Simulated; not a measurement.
## Au(110) / 3 layers Ir(110) / Au(110): resistance against film thickness

How does the resistance across the layers grow with the film in Au(110) / 3 layers Ir(110) / Au(110)?

Method: plane-wave DFT, LDA, PAW files; ballistic transport by layer matching (Landauer), zero bias; PAW set soft_1.

**1. Set-up**

The cell holds 16 atoms: 13 Au and 3 Ir. Its edges and angles: a = 2.884 Å, b = 4.078 Å, c = 22.354 Å, α = 90.0°, β = 90.0°, γ = 90.0°. It derives from Au and Ir. Regions: lead, 13 atoms (13 Au); films, 3 atoms (3 Ir). The structure is stacked along c, and the current runs across the ab planes.

**2. With 3 layers**

The film is laid into the lead at the lead's in-plane lattice, and the cell closes on the lead's own image. The mesh across the current, 26×18, is finer than the density's, because channels open and close sharply across the zone. Energies from -1 to 1 eV in steps of 0.036 eV cover the slope of the Fermi function at 300 K, so the program can form a conductance.

input.yaml reads:

```yaml
crystal:
  lattice:
    - [2.8837582304, 0.0, 0.0]
    - [0.0, 4.07825, 0.0]
    - [0.0, 0.0, 22.3536925259]
  atoms:
    - { symbol: Au, position: [0.0, 0.0, 0.0322514751] }
    - { symbol: Au, position: [0.5, 0.5, 0.0967544253] }
    - { symbol: Au, position: [0.0, 0.0, 0.1612573754] }
    - { symbol: Au, position: [0.5, 0.5, 0.2257603256] }
    - { symbol: Au, position: [0.0, 0.0, 0.2902632758] }
    - { symbol: Au, position: [0.5, 0.5, 0.354766226] }
    - { symbol: Ir, position: [0.0, 0.0, 0.4139279757] }
    - { symbol: Ir, position: [0.5, 0.5, 0.4677485249] }
    - { symbol: Ir, position: [0.0, 0.0, 0.5215690742] }
    - { symbol: Au, position: [0.5, 0.5, 0.5807308239] }
    - { symbol: Au, position: [0.0, 0.0, 0.645233774] }
    - { symbol: Au, position: [0.5, 0.5, 0.7097367242] }
    - { symbol: Au, position: [0.0, 0.0, 0.7742396744] }
    - { symbol: Au, position: [0.5, 0.5, 0.8387426246] }
    - { symbol: Au, position: [0.0, 0.0, 0.9032455747] }
    - { symbol: Au, position: [0.5, 0.5, 0.9677485249] }
kpoints:
  mp_grid: { grid: [13, 9, 2] }
hamiltonian:
  xc: lda
  pseudopotentials: { kind: paw, paw: { folder: soft_1 }, xc_functional: pbe }
scf:
  occupations: { method: fermi_dirac, width: 0.1 }
output:
  transmission: { leads: [[0, 1]], kmesh: [26, 18], e_range: [-1.0, 1.0], de: 0.036 }
  write_potential: true
  write_density: true
  volumetric_format: npy
  elf: true
```

On the command line:

```sh
$ dft run input.yaml --threads 4 --pin off --max-ram 8192MiB --backend cpu --events-out ev --progress --plain --runs-dir out
```

Numbers of over 12 decimals in the logs are rounded to 6 here.

The log of the run:

```text
Engine: dft, aarch64-unknown-linux-gnu
Pseudopotentials: kind: paw
Pseudopotential: Au, paw, valence charge 19, recommended cutoff 420 eV (normal), soft_1/Au.paw
Pseudopotential: Ir, paw, valence charge 17, recommended cutoff 420 eV (normal), soft_1/Ir.paw
Functional definition: SPW92
  exchange = slater_x
  correlation = pw_c
Crystal: 16 atoms, lattice volume = 262.895 Å³
Basis set: ecut = 420 eV, 5143 PW (Γ)
Bands: 179, of which v1, the nominal top of the filled ones, is band 149 counted from 1 (148 counted from 0)
Symmetry: 8 space group operations
Space group: Pmmm (ITA 47), of the structure as read, at distance tolerance 6.4e-5 Å
k-points: 70 of 234
Non-local potential: Au, projectors of the file, l = 0: 3, l = 1: 2, l = 2: 2, l = 3: 1
Non-local potential: Ir, projectors of the file, l = 0: 3, l = 1: 2, l = 2: 2, l = 3: 1
PAW form: soft (Blöchl's): semilocal exchange-correlation on the pseudo side does not see the compensation charge
PAW frozen core: Au, regenerated for the run's functional, and the local potential with it (the file was generated under x = pbe(κ = 0.804, μ = 0.219515), c = pbe(β = 0.066725))
PAW frozen core: Ir, regenerated for the run's functional, and the local potential with it (the file was generated under x = pbe(κ = 0.804, μ = 0.219515), c = pbe(β = 0.066725))
PAW one-centre angular grid: Au, 590 points (default); XC on 64 Gauss nodes
PAW one-centre angular grid: Ir, 590 points (default); XC on 64 Gauss nodes
Initial density: superposition of atomic densities (chi_scale 0.1, normalization cell, long waves of neutral atoms (reshape's long-wave potential 9.40 eV rms, cloud 2.77 Å wide))
Initial wavefunctions: pseudopotential atomic-orbital guess
Functional: x = slater, c = lda
SCF iter   1: F=—  HF=-202288.652327 eV  |F-HF|=—  |Δ(HF+E_count)|=         —  Δρ=1.72e-1  dr2=7.92e2  ethr=3.10e-3  ⟨swp⟩=5.1  Hψ=42570  notcnv=0  defer=518
preconditioner: auto → Kerker (q_TF=auto, 2.786 Å⁻¹)  [metal: Δε(μ)=0.003 eV  Ē_g=9.641 eV  σ=0.100 eV  W_gap=0.01  n_scr=98 (ndim 8)  ℏωp=29.9 eV  f_vac=0.000  D(μ)=13.69/eV (n_scr^D=132)]
SCF iter   2: F=—  HF=-202264.343746 eV  |F-HF|=—  |Δ(HF+E_count)|=    2.43e1  Δρ=8.57e-2  dr2=3.60e2  ethr=3.10e-3  ⟨swp⟩=2.7  Hψ=22335  notcnv=0  defer=1143
SCF iter   3: F=—  HF=-202257.190777 eV  |F-HF|=—  |Δ(HF+E_count)|=    7.15e0  Δρ=6.37e-2  dr2=7.36e1  ethr=3.10e-3  ⟨swp⟩=3.0  Hψ=20858  notcnv=0  defer=1173
SCF iter   4: F=—  HF=-202254.791699 eV  |F-HF|=—  |Δ(HF+E_count)|=    2.40e0  Δρ=1.40e-2  dr2=1.34e0  ethr=3.10e-3  ⟨swp⟩=2.4  Hψ=17101  notcnv=0  defer=1039
SCF iter   5: F=—  HF=-202254.682375 eV  |F-HF|=—  |Δ(HF+E_count)|=   1.09e-1  Δρ=6.76e-3  dr2=3.55e0  ethr=4.49e-4  ⟨swp⟩=2.0  Hψ=15873  notcnv=0  defer=1083  recentre
SCF iter   6: F=—  HF=-202254.614842 eV  |F-HF|=—  |Δ(HF+E_count)|=   6.75e-2  Δρ=2.87e-3  dr2=4.69e-1  ethr=4.49e-4  ⟨swp⟩=1.0  Hψ=11492  notcnv=0  defer=1083
SCF iter   7: F=—  HF=-202254.597240 eV  |F-HF|=—  |Δ(HF+E_count)|=   1.76e-2  Δρ=5.24e-4  dr2=6.97e-3  ethr=1.57e-4  ⟨swp⟩=1.1  Hψ=12608  notcnv=0  defer=1077
SCF iter   8: F=—  HF=-202254.596753 eV  |F-HF|=—  |Δ(HF+E_count)|=   4.87e-4  Δρ=2.49e-4  dr2=3.46e-3  ethr=2.34e-6  ⟨swp⟩=1.4  Hψ=12981  notcnv=0  defer=1088
SCF iter   9: F=—  HF=-202254.596644 eV  |F-HF|=—  |Δ(HF+E_count)|=   1.09e-4  Δρ=1.60e-4  dr2=1.64e-3  ethr=1.16e-6  ⟨swp⟩=1.0  Hψ=11408  notcnv=0  defer=1088
SCF iter  10: F=—  HF=-202254.596618 eV  |F-HF|=—  |Δ(HF+E_count)|=   2.62e-5  Δρ=3.00e-5  dr2=5.18e-5  ethr=5.50e-7  ⟨swp⟩=1.0  Hψ=11408  notcnv=0  defer=1088
SCF iter  11: F=—  HF=-202254.596588 eV  |F-HF|=—  |Δ(HF+E_count)|=   2.95e-5  Δρ=1.31e-5  dr2=7.28e-6  ethr=1.74e-8  ⟨swp⟩=1.1  Hψ=11510  notcnv=0  defer=1094
SCF iter  12: F=—  HF=-202254.596588 eV  |F-HF|=—  |Δ(HF+E_count)|=   4.36e-7  Δρ=4.19e-6  dr2=9.45e-7  ethr=2.44e-9  ⟨swp⟩=1.2  Hψ=11444  notcnv=0  defer=1094
SCF iter  13: F=-202254.596588 eV  HF=-202254.596588 eV  |F-HF|=8.74e-8  |Δ(HF+E_count)|=   3.11e-8  Δρ=1.80e-6  dr2=9.17e-8  ethr=3.36e-11  ⟨swp⟩=9.9  Hψ=48923  notcnv=0
SCF 1 converged in 13 iterations: F = -202254.596588 eV  dr2 = 9.17e-8
  greatest PAW one-centre occupation: 1.001 electrons in one spin orbital (limit 2), on the Au atom at site 15 (counted from 0), in its partial waves of l = 0
transmission: 560 of 5600 steps passed
transmission: 1120 of 5600 steps passed
[...]
transmission: 5600 of 5600 steps passed
SCF converged after 13 iterations
Free energy (F): -202254.596588 eV
Harris-Foulkes:  -202254.596588 eV  (|F-HF|=8.74e-8)
Internal energy: -202254.310394 eV  (E = F + TS)
E sigma→0 (E₀):  -202254.453491 eV
Entropy (-TS):   -0.286193 eV (-17.887 meV/atom)
Fermi energy:    21.111109 eV
--- Per-component energies (eV) ---
  E_band       = -3061.455345
  E_kinetic    = 9141.141917
  E_local      = -25652.240196  (includes V_loc(G=0)·N_el)
  E_nonlocal   = 1960.161007
  E_hartree    = 10870.478845
  E_xc         = -3473.205371
  E_vxc        = -4169.357610  (∫ρ·V_xc dr)
  E_paw        = -149803.573050  (= ΣΔE_a)
  E_vpaw       = -6082.138984  (= ΣTr[D̂ρ^β])
  E_aug_tail   = 0.021491  (compensation charges beyond the density's cutoff)
  E_ewald      = -45305.125784
  E_core_change = 8.030747  (= ΣΔE_core)
  E_smearing   = -0.286193  (= −TS)
  E_closure    = -0.000000  (closes the sum)
  Σ components = -202254.596588   (vs F -202254.596588, Δ=0.00e0)
--- Band table (eV; the first three rows and the last of 70) ---
  k-point 0: bands = [... 145 lower, 19.8479, 19.8810, 20.3581, 20.4805, 21.2036, 21.5458, 21.7273, 22.0041, ... 26 higher]
  k-point 1: bands = [... 145 lower, 19.8809, 20.2068, 20.4805, 20.5827, 20.6223, 21.2035, 22.1095, 22.4350, ... 26 higher]
  k-point 2: bands = [... 145 lower, 19.7805, 19.7923, 20.1314, 20.5540, 21.1158, 21.3036, 21.5504, 21.7518, ... 26 higher]
  k-point 69: bands = [... 145 lower, 21.5207, 21.6694, 21.8581, 22.1909, 22.5574, 22.9533, 23.2911, 23.6875, ... 26 higher]
--- Transmission ---
  basis      : 101 plane waves across, 40 finite elements along
  points     : 140, standing for a mesh of 26 x 18
  filling    : by the input's occupations and mesh, since the crystals that have channels conduct as metals do. If one of these is a semiconductor, that mesh has misplaced its level
  energies   : 56 from -1.000000 to 0.980000 eV about the Fermi level, 0.036000 eV apart; the leads are filled to 0.000000 eV, and channels, transmission and decay are at 0.008000 eV
  crystal 0  : Au1, at the sites [0, 1], period 1.4419 Å, over 18.74 Å; its Hamiltonian steps by up to 4.0 meV
    offset         : up to 0.0000 Å between an atom of the period and one for which it stands
    filled         : 3.0 meV under the level at which it is neutral
    channels       : 1.399573e0 a spin
    conductance    : 9.1808e14 S/m² at 300 K; may be off by some 0.0 % by where its bands' edges are placed, 4.8 % from the k-mesh, 0.0 % from the distance to neutral
    slowest decay  : 0.1118 /Å at (0.0769, 0.5000)
  junction   : crystal 0 to crystal 0, -0.70 to 20.21 Å
    transmission   : 7.869384e-1 a spin
    conductance    : 5.1568e14 S/m² at 300 K (5.1318e14 on every other point, 5.1688e14 on every other energy)
    error estimate : 0.2 % from the energy spacing and 0.0 % from band edges of the leads and from resonances (wavevectors taken as independent; lower de), 5.9 % from the k-mesh, 2.3 % from the steps of its leads' Hamiltonians or their offsets (lay more layers), 0.0 % from the distance to neutral
    resistance     : 8.4997e-4 Ω µm² beyond half of each lead's own
```

Elapsed: 9.6 min, on 4 threads of Arm Neoverse V1, shared host; peak memory 2.5 GiB; 37 min of CPU time.

This step gave:

- free energy: -202254.5966 eV
- energy at zero smearing: -202254.4535 eV
- Fermi energy: 21.11 eV
- cell area: 11.76 Å²
- step of the lead's potential: 4 meV
- ballistic conductance of the lead: 9.18e14 S/m²
- estimated errors of the lead's conductance: 0, 4.8, 0 % (band edges, k-mesh, distance from neutral)
- lead conductance per cell: 1.394 G₀
- conductance of the junction: 5.16e14 S/m²
- junction conductance per cell: 0.7827 G₀
- estimated errors of the junction's conductance: 0.2, 0, 5.9, 2.3, 0 % (energy step, band edges, k-mesh, leads' steps, distance from neutral)
- area resistance that the stack adds (contact term taken off, spin by spin): 0.8500 fΩ m²

Per spin. Table of transmission, zone mean by energy, zero at the Fermi level:

```csv
energy (eV),"transmission, zone mean"
-1.000,0.761
-0.892,0.805
-0.820,0.862
-0.712,0.883
-0.640,0.905
-0.604,0.922
-0.532,0.909
-0.424,0.906
-0.388,0.924
-0.352,0.922
-0.244,0.886
-0.136,0.803
-0.064,0.779
0.008,0.787
0.044,0.783
0.116,0.763
0.224,0.736
0.332,0.780
0.404,0.797
0.512,0.867
0.620,0.889
0.692,0.918
0.728,0.922
0.800,0.927
0.872,0.902
0.980,0.897
```

Per spin. Open channels, zone mean, lead against energy, zero at the Fermi level:

```csv
energy (eV),"open channels, zone mean, lead"
-1.000,1.19
-0.892,1.21
-0.820,1.25
-0.712,1.27
-0.640,1.28
-0.532,1.31
-0.424,1.32
-0.352,1.34
-0.244,1.36
-0.136,1.38
-0.064,1.40
0.008,1.40
0.044,1.39
0.116,1.39
0.224,1.43
0.332,1.46
0.404,1.47
0.512,1.47
0.620,1.45
0.692,1.46
0.800,1.48
0.872,1.50
0.980,1.50
```

Transmission over k1 and k2. At 0.0080 eV from the Fermi level.

Ten even steps from '_' (0.00) to '@' (1.90):
```
==--::++++%%%%##**==--__________--==**##%%%%++++::--
::::::====++**##**++++##**++**##++++**##**++====::::
......::++__..++****--**++**++**--****++..__++::....
____..::++__..--**====++******++====**--..__++::..__
______::==::--==::++++++##%%##++++++::==--::==::____
__==__::==++==========++##@@##++==========++==::__==
__==..::==++--==++++..==++@@++==..++++==--++==::..==
__::==++--::++++++..++..++++++..++..++++++::--++==::
__..++++__--============++++++============--__++++..
__::==++--::++++++..++..++++++..++..++++++::--++==::
__==..::==++--==++++..==++@@++==..++++==--++==::..==
__==__::==++==========++##@@##++==========++==::__==
______::==::--==::++++++##%%##++++++::==--::==::____
____..::++__..--**====++******++====**--..__++::..__
......::++__..++****--**++**++**--****++..__++::....
::::::====++**##**++++##**++**##++++**##**++====::::
==--::++++%%%%##**==--__________--==**##%%%%++++::--
**++..==++@@%%##**++++__________++++**##%%@@++==..++
```
Columns: k1 (b1) from -0.5 to 0.462; rows upwards: k2 (b2) from -0.5 to 0.444.

Open channels over k1 and k2. At 0.0080 eV from the Fermi level.

Ten even steps from '_' (0.00) to '@' (2.00):
```
@@@@@@@@@@@@@@@@@@@@@@@@______@@@@@@@@@@@@@@@@@@@@@@
@@@@++++@@@@@@@@@@@@@@@@@@@@@@@@@@@@@@@@@@@@@@++++@@
@@++++++++++++@@@@@@@@@@@@@@@@@@@@@@@@@@++++++++++++
@@++++++++++++++@@@@@@@@@@@@@@@@@@@@@@++++++++++++++
@@++++++++++++++++++@@@@@@@@@@@@@@++++++++++++++++++
@@++++++++++++++++++++@@@@@@@@@@++++++++++++++++++++
@@++++++++++++++++++++++++@@++++++++++++++++++++++++
@@++++++++++++++++++++++++++++++++++++++++++++++++++
@@++++++++++++++++++++++++++++++++++++++++++++++++++
@@++++++++++++++++++++++++++++++++++++++++++++++++++
@@++++++++++++++++++++++++@@++++++++++++++++++++++++
@@++++++++++++++++++++@@@@@@@@@@++++++++++++++++++++
@@++++++++++++++++++@@@@@@@@@@@@@@++++++++++++++++++
@@++++++++++++++@@@@@@@@@@@@@@@@@@@@@@++++++++++++++
@@++++++++++++@@@@@@@@@@@@@@@@@@@@@@@@@@++++++++++++
@@@@++++@@@@@@@@@@@@@@@@@@@@@@@@@@@@@@@@@@@@@@++++@@
@@@@@@@@@@@@@@@@@@@@@@@@______@@@@@@@@@@@@@@@@@@@@@@
@@@@@@@@@@@@@@@@@@@@@@__________@@@@@@@@@@@@@@@@@@@@
```
Columns: k1 (b1) from -0.5 to 0.462; rows upwards: k2 (b2) from -0.5 to 0.444.

Valence density in the ca plane at fractional y = 0.000, with atoms of Au and Ir within 0.2 Å of it. It is the smooth field of the valence electrons, not physical close to the nuclei.

Values in e/Å³, 5 rows by 16 columns, each cell a mean:
```
 8  1  3  7  1  4  6  1  5  3  3  6  1  5  5  0
 1  0  0  1  0  1  1  0  1  1  1  1  0  1  1  0
 0  0  0  0  0  0  0  0  0  0  0  0  0  0  0  0
 3  0  1  2  0  1  2  0  2  1  1  2  0  2  2  0
10  1  3  9  1  5  8  1  6  4  3  7  1  7  6  0
```
Columns run along c (16.0 Å, from fractional 0.03 to 0.74 of the cell), rows up along a (2.9 Å). Atoms in or near the plane, at fractional coordinates: Au at (0.03, 0.00), Au at (0.16, 0.00), Au at (0.29, 0.00), Ir at (0.41, 0.00), Ir at (0.52, 0.00), Au at (0.65, 0.00).

Electrostatic potential energy in the ca plane at fractional y = 0.000, with atoms of Au and Ir within 0.2 Å of it. With pseudopotentials it is smooth inside the atoms' cores, unlike the true potential.

Ten even steps from '0' (-47 eV) to '9' (25 eV), each cell a mean:
```
22369973223799632237983000586100279852225898
43589985445899854469996324798522589974347999
77899998778999987789999778999877899998789999
99999999999999999999999999999999999999999999
88999999889999998899999989999988999999899999
55799997557999975579998546898755799986568999
32479974234799742348985101687300379853236998
22369963223699632237972000485000169842224898
```
Columns run along c (16.0 Å, from fractional 0.03 to 0.74 of the cell; values clipped at the 3rd and 97th percentile), rows up along a (2.9 Å). Atoms in or near the plane, at fractional coordinates: Au at (0.03, 0.00), Au at (0.16, 0.00), Au at (0.29, 0.00), Ir at (0.41, 0.00), Ir at (0.52, 0.00), Au at (0.65, 0.00).

ELF in the ca plane at fractional y = 0.000, with atoms of Au and Ir within 0.2 Å of it. It is the smooth field of the valence electrons, not physical close to the nuclei.

Ten even steps from '0' (0.11) to '9' (0.80), each cell a mean:
```
78641135775311368753225656434666631246864212
55421124554211245542124665322566521235553112
33210012332100123321012332111233210112321001
11100001111000011110002232101223210001110000
22110001221000112210012222111222210012211000
44321013443200234431113444222344321124442101
66531135665311356652125666433666621246664112
89641136996411469853225646434655632357974213
```
Columns run along c (16.0 Å, from fractional 0.03 to 0.74 of the cell), rows up along a (2.9 Å). Atoms in or near the plane, at fractional coordinates: Au at (0.03, 0.00), Au at (0.16, 0.00), Au at (0.29, 0.00), Ir at (0.41, 0.00), Ir at (0.52, 0.00), Au at (0.65, 0.00).

The lead's potential steps by 4 meV from period to period, small in itself. The program estimates the junction's conductance to 5.9 % from the k-mesh, 0 % from the leads' distance from neutral and 2.3 % from their steps.

By hand: 1/G − 1/G_lead = 1/0.5157 − 1/0.9181 = 0.850 fΩ m² with G in 10¹⁵ S/m².

**3. With 5 layers, k-mesh 13×9×1, film layers 5**

The stack now holds 5 film layers; the k-mesh follows the cell, and the energies span -0.27 to 0.27 eV.

System of this step: Au(110) / 5 layers Ir(110) / Au(110). The cell holds 18 atoms: 13 Au and 5 Ir. Cell: a = 2.884 Å, b = 4.078 Å, c = 24.760 Å, α = 90.0°, β = 90.0°, γ = 90.0°. It derives from Au and Ir. Regions: lead, 13 atoms (13 Au); films, 5 atoms (5 Ir). The structure is stacked along c, and the current runs across the ab planes.

input.yaml reads:

```yaml
crystal:
  lattice:
    - [2.8837582304, 0.0, 0.0]
    - [0.0, 4.07825, 0.0]
    - [0.0, 0.0, 24.7598685449]
  atoms:
    - { symbol: Au, position: [0.0, 0.0, 0.0291172611] }
    - { symbol: Au, position: [0.5, 0.5, 0.0873517833] }
    - { symbol: Au, position: [0.0, 0.0, 0.1455863056] }
    - { symbol: Au, position: [0.5, 0.5, 0.2038208278] }
    - { symbol: Au, position: [0.0, 0.0, 0.26205535] }
    - { symbol: Au, position: [0.5, 0.5, 0.3202898723] }
    - { symbol: Ir, position: [0.0, 0.0, 0.3737022545] }
    - { symbol: Ir, position: [0.5, 0.5, 0.4222924967] }
    - { symbol: Ir, position: [0.0, 0.0, 0.4708827389] }
    - { symbol: Ir, position: [0.5, 0.5, 0.5194729811] }
    - { symbol: Ir, position: [0.0, 0.0, 0.5680632233] }
    - { symbol: Au, position: [0.5, 0.5, 0.6214756055] }
    - { symbol: Au, position: [0.0, 0.0, 0.6797101277] }
    - { symbol: Au, position: [0.5, 0.5, 0.73794465] }
    - { symbol: Au, position: [0.0, 0.0, 0.7961791722] }
    - { symbol: Au, position: [0.5, 0.5, 0.8544136944] }
    - { symbol: Au, position: [0.0, 0.0, 0.9126482167] }
    - { symbol: Au, position: [0.5, 0.5, 0.9708827389] }
kpoints:
  mp_grid: { grid: [13, 9, 1] }
hamiltonian:
  xc: lda
  pseudopotentials: { kind: paw, paw: { folder: soft_1 }, xc_functional: pbe }
scf:
  occupations: { method: fermi_dirac, width: 0.1 }
output:
  transmission:
    leads: [[0, 1]]
    kmesh: [26, 18]
    e_range: [-0.27, 0.27]
    de: 0.036
  write_potential: true
  write_density: true
  volumetric_format: npy
```

The log of the run:

```text
[...]
Crystal: 18 atoms, lattice volume = 291.193 Å³
Basis set: ecut = 420 eV, 5703 PW (Γ)
Bands: 200, of which v1, the nominal top of the filled ones, is band 166 counted from 1 (165 counted from 0)
Symmetry: 8 space group operations
[...]
k-points: 35 of 117
[...]
--- Transmission ---
  basis      : 101 plane waves across, 40 finite elements along
  points     : 140, standing for a mesh of 26 x 18
[...]
filled         : 1.1 meV over the level at which it is neutral
    channels       : 1.391026e0 a spin
[...]
slowest decay  : 0.0258 /Å at (0.0769, 0.4444)
  junction   : crystal 0 to crystal 0, -0.70 to 22.62 Å
    transmission   : 7.138148e-1 a spin
[...]
resistance     : 1.0500e-3 Ω µm² beyond half of each lead's own
[key lines of the parts left out:]
SCF converged after 13 iterations
Free energy (F): -225582.586935 eV
Fermi energy:    21.548941 eV
```

Wall time 5.2 min (4 threads); peak memory 2.1 GiB; 20 min of CPU time.

Numbers from this step:

```
free energy                                                                : -225582.5869 eV
energy at zero smearing                                                    : -225582.4019 eV
Fermi energy                                                               : 21.55 eV
step of the lead's potential                                               : 7.2 meV
lead conductance per cell                                                  : 1.393 G₀
conductance of the junction                                                : 4.67e14 S/m²
junction conductance per cell                                              : 0.7095 G₀
estimated errors of the junction's conductance                             : 0.1, 0, 8.8, 5.2, 0 % (energy step, band edges, k-mesh, leads' steps, distance from neutral)
area resistance that the stack adds (contact term taken off, spin by spin) : 1.05 fΩ m²
```

Per spin. The transmission, zone mean by energy, zero at the Fermi level:

```csv
energy (eV),"transmission, zone mean"
-0.270,0.713
-0.234,0.760
-0.198,0.749
-0.162,0.755
-0.126,0.732
-0.090,0.707
-0.054,0.686
-0.018,0.711
0.018,0.714
0.054,0.712
0.090,0.720
0.126,0.730
0.162,0.722
0.198,0.702
0.234,0.716
0.270,0.751
```

The conductance of the junction is 4.7e14 S/m², 9.4 % under the 5.2e14 S/m² of the last finished run, no more than the error estimates, leads' steps apart, of 5.9 and 8.8 % together.

(Part 1 of 2 ends here.)

[Logs are printed without paths, hosts, clocks, repeated set-up lines and the standing remarks that a program may print on its own settings, such as how far it seeks lower states.]

[Hosts, paths, dates, database ids (printed as entryN), source tags and the programs' standing remarks are cut or masked in the printed files.]
